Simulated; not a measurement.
## Notes on BaBrF

```
Ba Br F
1.0
     4.58931    0.01254    0.00017
     0.01254    4.62237   -0.00703
     0.00029   -0.01161    7.57709
Ba Br F
2 2 2
Direct
  0.22257 0.24642 0.18571
  0.63973 0.67715 0.82529
  0.19490 0.26097 0.66615
  0.82729 0.76837 0.40339
  0.72738 0.16248 0.97034
  0.23831 0.77654 0.06959
```

Level: PBEsol, no spin polarisation; 420 eV; 4×4×3 (shifted by 0.5, 0.5, 0.5 steps) mesh; fermi-dirac occupations (width 0.1 eV); the program, fixed geometry.

- Electronic structure: The gap on the k mesh is 4.66 eV; the mesh may miss the band edges, so the true gap of this level can be smaller.
- Stress: The pressure is -0.3 GPa (compression positive), so with the atoms held at these fractions the cell is close to zero pressure; the forces are large, so a full relaxation may end otherwise. The principal stresses -1.1, -0.8, 1.1 GPa differ, so its shape would change too.
- Formation energy: -2.95 eV an atom against the elements' usual phases (free molecules for gases, crystals otherwise, with no correction for O₂ or N₂), so it is bound against them; other compounds may still compete. Relaxing would lower it.
- Forces: The largest is on F6: 1.46 eV/Å, components (0.16, -1.14, -0.91). It makes 163° with the line to a nearest neighbour, Ba1 at 2.34 Å, pointing away from it.
- Charges: Bader charges in e: Ba +1.58 to +1.61, Br -0.76, F -0.84. In the mean Ba gives up most and F takes most.

Origin: a known structure type with other elements, at an estimated volume, so it need not be a known compound. Caveats: an odd or shifted mesh can miss the band edges, so this level's true gap may be smaller.

The run behind this (6 atoms in its input) took 75 s of wall time on one thread (processor not recorded). The program was a development build.
